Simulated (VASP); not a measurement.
# SnGeTe3 (P3m1) in VASP: further runs, part 2 of 2

VASP 6.6.1.

### 3 Relaxation of cell and atoms, PBE

This run uses another cell than the first one, of 31.02 Å³/atom, 1.014 times its volume.

The input, INCAR:

```
PREC = Accurate
ENCUT = 520
EDIFF = 1E-7
ISMEAR = 0
SIGMA = 0.1
LREAL = F
LASPH = T
NELM = 120
ALGO = Normal
ISIF = 3
LWAVE = F
LCHARG = F
GGA = PE
IBRION = 2
NSW = 60
EDIFFG = -0.005
POTIM = 0.3
KPAR = 4
```

The input, KPOINTS:

```
Automatic mesh
0
Gamma
  8 8 4
```

The input, POSCAR:

```
SnGeTe3                                 
1.0
    4.1696419187     -0.0000000001     -0.0000000000
   -2.0848209546      3.6110158238      0.0000000000
   -0.0000000000      0.0000000000     10.3026021897
  Sn              Ge              Te            
     1     1     3
Direct
     0.0000000000000000    0.0000000000000000    0.3670315400289607
     0.3333333300000021    0.6666666699999979    0.9842104520697514
     0.3333333300000021    0.6666666699999979    0.5366397487765061
     0.6666666699999979    0.3333333300000021    0.1830214519811651
     0.0000000000000000    0.0000000000000000    0.8391143071436186
```

Potentials or basis: VASP PAW PBE potentials, release 64 (Sn_d, Ge_d, Te).

On the command line:

```console
> cat potpaw_PBE.64/Sn_d/POTCAR potpaw_PBE.64/Ge_d/POTCAR potpaw_PBE.64/Te/POTCAR > POTCAR
> mpirun -np 4 vasp_std > vasp.out
```

OUTCAR:

```text
PREC = Accurate
   ENCUT = 520
   EDIFF = 1E-7
   ISMEAR = 0
   LREAL = F
   LASPH = T
   NELM = 120
   ISIF = 3
   GGA = PE
   IBRION = 2
   NSW = 60
   EDIFFG = -0.005
   POTIM = 0.3

 ion  position               nearest neighbor table
   1  0.000  0.000  0.367-   3 2.97   3 2.97   3 2.97   4 3.06   4 3.06   4 3.06
   2  0.333  0.667  0.984-   5 2.83   5 2.83   5 2.83   4 3.16   4 3.16   4 3.16
   3  0.333  0.667  0.537-   1 2.97   1 2.97   1 2.97
   4  0.667  0.333  0.183-   1 3.06   1 3.06   1 3.06   2 3.16   2 3.16   2 3.16
   5  0.000  0.000  0.839-   2 2.83   2 2.83   2 2.83

  LATTYP: Found a hexagonal cell.
 ALAT       =     4.1696419187
 C/A-ratio  =     2.4708601819

  Lattice vectors:

 A1 = (   4.1696419187,  -0.0000000001,   0.0000000000)
 A2 = (  -2.0848209546,   3.6110158238,   0.0000000000)
[... 270 lines left out ...]
  free energy    TOTEN  =       -18.36202696 eV

  energy without entropy =      -18.34885151  energy(sigma->0) =      -18.35543923

 E-fermi :   5.6449     XC(G=0):  -9.3297

 val. band max:        5.6310242627   @ k =   0.3750   0.1250   0.5000
 cond. band min:       5.6792747911   @ k =   0.3750   0.0000   0.2500
 fundamental gap:      0.0482505284
 Fermi energy:         5.6448940845

 k-point     1 :       0.0000    0.0000    0.0000
  band No.  band energies     occupation
      1     -19.0383      2.00000
      2     -19.0382      2.00000
      3     -19.0341      2.00000
      4     -19.0290      2.00000
      5     -19.0290      2.00000
      6     -15.9572      2.00000
[... 709 lines left out ...]
     26       8.3329      0.00000
     27       8.8658      0.00000

 [... further k-points ...]

------------------------ aborting loop because EDIFF is reached ----------------------------------------

  FORCE on cell =-STRESS in cart. coord.  units (eV):
  Direction    XX          YY          ZZ          XY          YZ          ZX
  --------------------------------------------------------------------------------------
  -------------------------------------------------------------------------------------
  Total       -0.0021338     -0.0021338      0.0068630     -0.0000000      0.0000000     -0.0000000
  in kB       -0.0220406     -0.0220406      0.0708909     -0.0000000      0.0000000     -0.0000000
  external PRESSURE =       0.0089366 kB  Pullay stress =       0.0000000 kB
[... 20 lines left out ...]
  FREE ENERGIE OF THE ION-ELECTRON SYSTEM (eV)
  ---------------------------------------------------
  free  energy   TOTEN  =       -18.3620269620 eV

  energy  without entropy=      -18.3488515080  energy(sigma->0) =      -18.35543923

 reached required accuracy - stopping structural energy minimisation
```

CONTCAR:

```text
SnGeTe3
   1.00000000000000
     4.1684710149332149   -0.0000000001014841    0.0000000000000000
    -2.0842355027192507    3.6100017913954492    0.0000000000000000
     0.0000000000000001   -0.0000000000000001   10.3074826746482735
  Sn              Ge              Te
     1     1     3
Direct
     1.0000000000000000    0.0000000000000000    0.3670622711281695
     0.3333333300000021    0.6666666699999979    0.9843202786363773
     0.3333333300000021    0.6666666699999979    0.5366013647098111
     0.6666666699999979    0.3333333300000021    0.1829522156016740
     0.0000000000000000    1.0000000000000000    0.8390813699239701

  0.00000000E+00  0.00000000E+00  0.00000000E+00
  0.00000000E+00  0.00000000E+00  0.00000000E+00
  0.00000000E+00  0.00000000E+00  0.00000000E+00
  0.00000000E+00  0.00000000E+00  0.00000000E+00
  0.00000000E+00  0.00000000E+00  0.00000000E+00
```

Run time: 61 s. Hardware: 4 MPI ranks of Intel Xeon Platinum 8488C (Sapphire Rapids), shared host; peak memory 0.38 GiB.

What came out:

```
Free energy                  : -18.3620 eV
Energy gained by relaxing    : 0.0 meV/atom
Ionic steps                  : 3
Pressure after relaxing      : 0.0 GPa
Largest force after relaxing : 0.005 eV/Å
Band gap on the k mesh       : none (metal or under the smearing width)
```

Forces in eV/Å, atoms in the order of the input:
```
Sn   0.000  0.000 -0.001
Ge   0.000  0.000  0.003
Te   0.000  0.000 -0.002
Te   0.000  0.000 -0.004
Te   0.000  0.000  0.005
```

Final structure:
```yaml
crystal:
  lattice:
    - [4.16847, 0.00000, 0.00000]
    - [-2.08424, 3.61000, 0.00000]
    - [0.00000, 0.00000, 10.30748]
  atoms:
    - { symbol: Sn, position: [0.00000, 0.00000, 0.36706] }
    - { symbol: Ge, position: [0.33333, 0.66667, 0.98432] }
    - { symbol: Te, position: [0.33333, 0.66667, 0.53660] }
    - { symbol: Te, position: [0.66667, 0.33333, 0.18295] }
    - { symbol: Te, position: [0.00000, 0.00000, 0.83908] }
```

Caveat: this functional lacks dispersion, which binds the layers, so the pressure and a relaxed spacing across them are unreliable. Spin-orbit coupling is left out, which matters for the levels of Te.
